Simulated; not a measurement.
Theory: DFT PBE, scalar-relativistic, plane waves, PAW. Cutoff 420 eV, Γ-centred meshes of about 0.25 Å⁻¹ or finer for metals and 0.3 Å⁻¹ for insulators (2π included), Gaussian smearing. Collinear spin where magnetic atoms keep a moment.

All energies are static (0 K, no zero-point motion).

Compare these two cells of Sc₃Ti₄O, each relaxed at this level.

A. (no moments)

```cif
data_structure
_symmetry_space_group_name_H-M 'P-3m1'
_symmetry_Int_Tables_number 164
_cell_length_a 3.0546
_cell_length_b 3.0546
_cell_length_c 17.6402
_cell_angle_alpha 90.000
_cell_angle_beta 90.000
_cell_angle_gamma 120.000
_cell_volume 142.54
loop_
_atom_site_label
_atom_site_type_symbol
_atom_site_symmetry_multiplicity
_atom_site_Wyckoff_symbol
_atom_site_fract_x
_atom_site_fract_y
_atom_site_fract_z
_atom_site_occupancy
Sc1 Sc 2 d 0.66667 0.33333 0.65796 1
Sc2 Sc 1 b 0.00000 0.00000 0.50000 1
Ti1 Ti 2 d 0.66667 0.33333 0.92940 1
Ti2 Ti 2 d 0.33333 0.66667 0.80149 1
O1 O 1 a 0.00000 0.00000 0.00000 1
```

B. (no moments)

```cif
data_structure
_symmetry_space_group_name_H-M 'I4/mmm'
_symmetry_Int_Tables_number 139
_cell_length_a 3.3587
_cell_length_b 3.3587
_cell_length_c 24.8297
_cell_angle_alpha 90.000
_cell_angle_beta 90.000
_cell_angle_gamma 90.000
_cell_volume 280.10
loop_
_atom_site_label
_atom_site_type_symbol
_atom_site_symmetry_multiplicity
_atom_site_Wyckoff_symbol
_atom_site_fract_x
_atom_site_fract_y
_atom_site_fract_z
_atom_site_occupancy
Sc1 Sc 4 e 0.00000 0.00000 0.41159 1
Sc2 Sc 2 a 0.00000 0.00000 0.00000 1
Ti1 Ti 4 e 0.00000 0.00000 0.16298 1
Ti2 Ti 4 e 0.50000 0.50000 0.22191 1
O1 O 2 b 0.50000 0.50000 0.00000 1
```

Task: Which would you expect to be lower, and how large is the difference?

Result: B is lower, by 83 meV/atom. A has space group P-3m1 (No. 164), 17.8 Å³/atom and no gap on its mesh; B has space group I4/mmm (No. 139), 17.5 Å³/atom and no gap. Counting Sc or Ti atoms around O (for each partner element, those within 1.25 times its shortest distance or 1.15 times the sum of covalent radii, where it is the nearest in units of that sum or under 1.3), A and B both have O 6. Both come from trial cells of a structure search.

Trial moments fell under 0.15 μB along the way in P-3m1 and I4/mmm; another start might hold them. Cells relaxed within their symmetry can be saddle points.

Timing: 4 of the runs behind this (PBE cell relaxation; inputs of 8 atoms) took 61 s to 10 min of wall time each, on 1 to 4 threads of Intel Xeon Platinum 8488C (Sapphire Rapids). Launch command of the longest: `dft run input.yaml --threads 4 --pin off --max-ram 10240MiB --backend cpu --events-out ev --progress --plain --runs-dir out`. The hosts were shared, and the program was a development build.
